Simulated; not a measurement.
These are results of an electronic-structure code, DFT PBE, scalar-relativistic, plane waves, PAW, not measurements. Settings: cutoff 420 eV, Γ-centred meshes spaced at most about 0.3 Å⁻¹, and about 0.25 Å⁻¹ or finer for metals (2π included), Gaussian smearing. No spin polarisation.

All energies are static (0 K, no zero-point motion).

Problem. Order these relaxed structures of HfAl5N6 by energy, lowest first, with the energy over the lowest of them.
A.

```
Hf Al N
1.0
     2.97910    0.00000    0.00000
     0.00000    2.97910    0.00000
     0.00000    0.00000   12.50850
Hf Al N
1 5 6
Direct
  0.00000 0.00000 0.00000
  0.50000 0.50000 0.18146
  0.00000 0.00000 0.34143
  0.50000 0.50000 0.50000
  0.00000 0.00000 0.65857
  0.50000 0.50000 0.81854
  0.00000 0.00000 0.18304
  0.50000 0.50000 0.34101
  0.00000 0.00000 0.50000
  0.50000 0.50000 0.65899
  0.00000 0.00000 0.81697
  0.50000 0.50000 0.00000
```

B.

```
Hf Al N
1.0
     2.93058    0.00000    0.00000
    -1.46529    2.53796    0.00000
     0.00000    0.00000   14.58946
Hf Al N
1 5 6
Direct
  0.00000 0.00000 0.50000
  0.33333 0.66667 0.83928
  0.66667 0.33333 0.67824
  0.33333 0.66667 0.32176
  0.66667 0.33333 0.16072
  0.00000 0.00000 0.00000
  0.00000 0.00000 0.75905
  0.33333 0.66667 0.60110
  0.66667 0.33333 0.39890
  0.00000 0.00000 0.24095
  0.33333 0.66667 0.08034
  0.66667 0.33333 0.91966
```

Solution. B (0 meV/atom), A (68 meV/atom). Forms: B P-3m1; A P4/mmm. Counting N atoms around Al and Hf (those within 1.25 times the shortest such distance or 1.15 times the sum of covalent radii, 1.27 where that leaves under three): B has Hf 6, Al 6; A has Hf 6, Al 6. Both come from invented guesses.

Spin–orbit coupling, which can matter for Hf, is left out. Cells relaxed within their symmetry can be saddle points. Some structure types and database cells were kept out of the candidates from the start, so a known form may be missing.
